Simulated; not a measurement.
Ga(P,As): orderings on the wurtzite lattice

Small ordered supercells, each relaxed with r2SCAN; x is the share of As. They stand for particular orderings, not for the random alloy. All cells are spin-unpolarised, without nuclear motion, and some may be hypothetical.

- Ga4AsP3 (P3m1, 8 atoms): it is trigonal, P3m1 (No. 156); a = 3.879 Å, c = 12.801 Å in the conventional setting, 20.85 Å³ an atom. Around P lie 4 Ga at 2.37 Å; around As lie 4 Ga at 2.41–2.45 Å; around Ga lie 4 P at 2.37 Å; around Ga lie 1 P at 2.37 Å and 3 As at 2.41 Å; around Ga lie 3 P at 2.37 Å and 1 As at 2.45 Å.
- Ga4AsP3 (Cm, 8 atoms): it is monoclinic, Cm (No. 8); conventional cell a = 14.452 Å, b = 3.881 Å, c = 6.717 Å, β = 117.7°, 20.85 Å³ an atom. Around P lie 4 Ga at 2.37–2.38 Å; around P lie 4 Ga at 2.35–2.39 Å; around Ga lie 3 P at 2.37 Å and 1 As at 2.42 Å; around Ga lie 4 P at 2.38–2.39 Å; around P lie 4 Ga at 2.36–2.38 Å; around As lie 4 Ga at 2.41–2.44 Å; around Ga lie 2 P at 2.35–2.37 Å and 2 As at 2.41 Å; around Ga lie 3 P at 2.36–2.37 Å and 1 As at 2.44 Å.
- Ga2AsP (P3m1, 4 atoms): it is trigonal, P3m1 (No. 156); a = 3.918 Å, c = 6.459 Å in the conventional setting, 21.47 Å³ an atom. Around P lie 4 Ga at 2.37–2.39 Å; around As lie 4 Ga at 2.42–2.46 Å; around Ga lie 1 P at 2.37 Å and 3 As at 2.42 Å; around Ga lie 3 P at 2.39 Å and 1 As at 2.46 Å.
- Ga2AsP (P3m1, 8 atoms): the symmetry is P3m1 (No. 156, trigonal); a = 3.919 Å, c = 12.919 Å in the conventional setting, 21.48 Å³ an atom. P has 4 Ga at 2.38–2.39 Å; As has 4 Ga at 2.42–2.45 Å; P has 4 Ga at 2.37–2.39 Å; As has 4 Ga at 2.42–2.46 Å; Ga has 4 P at 2.38–2.39 Å; Ga has 4 As at 2.42–2.45 Å; Ga has 1 P at 2.37 Å and 3 As at 2.42 Å; Ga has 3 P at 2.39 Å and 1 As at 2.46 Å.
- Ga2AsP (Pmc2_1, 8 atoms): space group Pmc2_1 (No. 26), orthorhombic; conventional cell a = 3.918 Å, b = 6.782 Å, c = 6.457 Å, 21.45 Å³ an atom. P has 4 Ga at 2.36–2.37 Å; As has 4 Ga at 2.44–2.45 Å; Ga has 2 P at 2.36–2.37 Å and 2 As at 2.44 Å; Ga has 2 P at 2.37 Å and 2 As at 2.45 Å.
- Ga4As3P (Pm, 8 atoms): the symmetry is Pm (No. 6, monoclinic); a = 6.522 Å, b = 3.957 Å, c = 6.848 Å, β = 90.0° in the conventional setting, 22.09 Å³ an atom. P is surrounded by 4 Ga at 2.37–2.39 Å; As is surrounded by 4 Ga at 2.45–2.46 Å; As is surrounded by 4 Ga at 2.43–2.47 Å; As is surrounded by 4 Ga at 2.43–2.46 Å; Ga is surrounded by 1 P at 2.38 Å and 3 As at 2.44 Å; Ga is surrounded by 4 As at 2.43–2.45 Å; Ga is surrounded by 2 P at 2.39 Å and 2 As at 2.46–2.47 Å; Ga is surrounded by 1 P at 2.37 Å and 3 As at 2.45–2.46 Å.

d is direct, i indirect.
```
                    cell      x  volume (Å³/atom)  gap, PBE (eV)  gap, r2SCAN (eV)  gap, HSE06 (eV)
 Ga4AsP3 (P3m1, 8 atoms)  0.250             20.85     1.03 d (Γ)        1.40 d (Γ)       1.80 d (Γ)
   Ga4AsP3 (Cm, 8 atoms)  0.250             20.85     1.14 d (Γ)        1.51 d (Γ)       1.93 d (Γ)
  Ga2AsP (P3m1, 4 atoms)  0.500             21.47     0.89 d (Γ)        1.28 d (Γ)       1.66 d (Γ)
  Ga2AsP (P3m1, 8 atoms)  0.500             21.48     0.83 d (Γ)        1.19 d (Γ)       1.58 d (Γ)
Ga2AsP (Pmc2_1, 8 atoms)  0.500             21.45     0.99 d (Γ)        1.36 d (Γ)                –
   Ga4As3P (Pm, 8 atoms)  0.750             22.09     0.73 d (Γ)        1.17 d (Γ)       1.56 d (Γ)
```

Spin-orbit coupling is left out.

The meshes of the hybrids are coarse, so their gaps aren't converged to the digits shown.

Wall times with 4 to 8 atoms in the input: r2SCAN single point (6 runs), 24 to 48 s each on 2 to 4 threads; PBE band structure (6 runs), 26 to 35 s each on 2 to 4 threads; PBE relaxation (6 runs), 74 to 96 s each on 2 to 4 threads; r2SCAN relaxation (6 runs), 42 s to 2.2 min each on 2 to 4 threads; HSE06 single point (5 runs), 2 to 6.1 min each on 2 to 4 threads, plus one NVIDIA H100 GPU for one of the runs. They ran on 2 to 4 threads of various AMD EPYC and Arm Neoverse processors, plus one NVIDIA H100 GPU for one of the runs. Launch command of the longest: `dft run input.yaml --threads 4 --pin off --max-ram 6451MiB --backend cpu --events-out ev --progress --plain --runs-dir out`. This isn't a like-for-like benchmark. The hosts were shared with other jobs. The program was a development build.
